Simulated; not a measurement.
Energy, volume and coordination in Sn3Te2

The calculation used DFT PBE, scalar-relativistic, plane waves, PAW. Settings: cutoff 420 eV, Γ-centred meshes spaced at most about 0.3 Å⁻¹, and about 0.25 Å⁻¹ or finer for metals (2π included), Gaussian smearing. No spin polarisation.

Temperature and zero-point effects are left out. Rows are sorted by volume; energies count from the lowest form computed. Coordination counts Te atoms around Sn (those within 1.25 times the shortest such distance or 1.15 times the sum of covalent radii; a plus sign parts nearer from farther groups; the shortest distance is added where it is long for a bond; a slash parts the counts of unlike sites). The table shows 5 of 6 forms computed.

| row | form | source | atoms | coordination | V (Å³/atom) | gap on mesh (eV) | ΔE (meV/atom) |
| --- | --- | --- | --- | --- | --- | --- | --- |
| 1 | P4/mbm | invented | 10 | Sn 4/2+4 | 31.3 | 0 | 112 |
| 2 | P4/nmm | invented | 10 | Sn 4 from 3.6 Å/5/6 | 31.4 | 0 | 0 |
| 3 | anti-tetradymite type, R-3m | invented | 5 | Sn 3/6 | 31.5 | 0 | 29 |
| 4 | R-3m | invented | 5 | Sn 3/6 from 4.6 Å | 32.6 | 0 | ? |
| 5 | R-3m | invented | 10 | Sn 1+4 | 32.6 | 0 | 112 |

The cell of row 4:

```
Sn Te
1.0
     2.06089    1.18986   11.07134
    -2.06089    1.18986   11.07134
     0.00000   -2.37971   11.07134
Sn Te
3 2
Direct
  0.60032 0.60032 0.60032
  0.39968 0.39968 0.39968
  0.00000 0.00000 0.00000
  0.21393 0.21393 0.21393
  0.78607 0.78607 0.78607
```

Problem. Estimate the missing energy, and say where the row ranks.

Solution. 75 meV/atom, which puts it above row 3 and below row 1. Counting Te atoms around Sn, row 4 has Sn 3/6 from 4.6 Å and the lowest form (row 2) has Sn 4 from 3.6 Å/5/6.

An observed structure of this formula, if there is one, may be missing.

No dispersion correction is applied, so the spacing and binding between layers, chains or molecules are poorly described (R-3m at 32.6 Å³/atom), and this can change margins and order among such cells. Spin–orbit coupling, which can matter for Te, is left out. Cells relaxed within their symmetry can be saddle points. Some candidate types were left out of the draw beforehand, so a known form may be missing.

Density doesn't set the order here: the most compact cell, row 1, ties with row 5 for the highest energy. The two five-atom R-3m cells make the clearest comparison. In row 4 the layers run Te–Sn–Sn–Sn–Te, so the middle Sn is bonded only to Sn, its nearest Te lying at a nonbonding 4.6 Å, and Te faces Te across the gap. The anti-tetradymite stacking instead surrounds its middle Sn with Te. Lost polar Sn–Te bonding may explain why row 4 lies higher, but so may missing dispersion attraction across its Te–Te gap.

More Te neighbours don't guarantee a lower energy, however: the lowest form keeps one Sn site with only distant Te, while row 1 is well coordinated yet unfavourable. With more Sn than Te, divalent Sn and telluride ions leave electrons over, which probably enter Sn–Sn bonding or metallic states, in line with the zero gaps. The ranking doesn't show that any form would survive decomposition into SnTe and tin, the outcome expected from the known phase diagram.
